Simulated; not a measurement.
# Convex hull of Ba–Zr

The calculation used DFT PBE, scalar-relativistic, plane waves, PAW. Settings: cutoff 420 eV, Γ-centred meshes spaced at most about 0.3 Å⁻¹, and about 0.25 Å⁻¹ or finer for metals (2π included), Gaussian smearing. No spin polarisation.

Formation energies are uncorrected and refer to the elements' standard structures at the same level.

Temperature and zero-point effects are left out.

Database cells and invented structures were relaxed alike (other known phases may be missing); the table has the lowest at each composition. The lowest database cells of Ba (-0.001) and Zr (-0.001) lie slightly below the reference, and the hull starts from those values.

| phase | lowest structure | reached from | V (Å³/atom) | ΔE_f (eV/atom) | above hull (eV/atom) | gap on mesh (eV) |
| --- | --- | --- | --- | --- | --- | --- |
| Ba3Zr | Pm-3m (No. 221) | Cu3Au (L1_2) type (Pm-3m) | 44.4 | 0.587 | 0.588 | 0.00 |
| Ba2Zr | Fm-3m (No. 225) | fluorite type (Fm-3m) | 50.1 | 1.076 | 1.077 | 0.00 |
| BaZr | Fd-3m (No. 227) | LiZn type (Fd-3m) | 33.3 | 0.766 | 0.767 | 0.00 |
| BaZr2 | P6_3/mmc (No. 194) | 2H molybdenite type (P6_3/mmc) | 29.4 | 0.437 | 0.438 | 0.00 |
| BaZr3 | P6_3/mmc (No. 194) | Ni3Sn (D0_19) type (P6_3/mmc) | 28.2 | 0.512 | 0.513 | 0.00 |

No compound lies below the elements; the nearest is BaZr2 at 0.437 eV/atom.

BaZr2 in this cell would release 0.44 eV/atom by parting into 33.3 % Ba + 66.7 % Zr (shares of atoms). BaZr3 in this cell would release 0.51 eV/atom by parting into 25.0 % Ba + 75.0 % Zr (shares of atoms). Ba3Zr in this cell would release 0.59 eV/atom by parting into 75.0 % Ba + 25.0 % Zr (shares of atoms). Some candidate types were left out of the draw beforehand, so a known form may be missing.
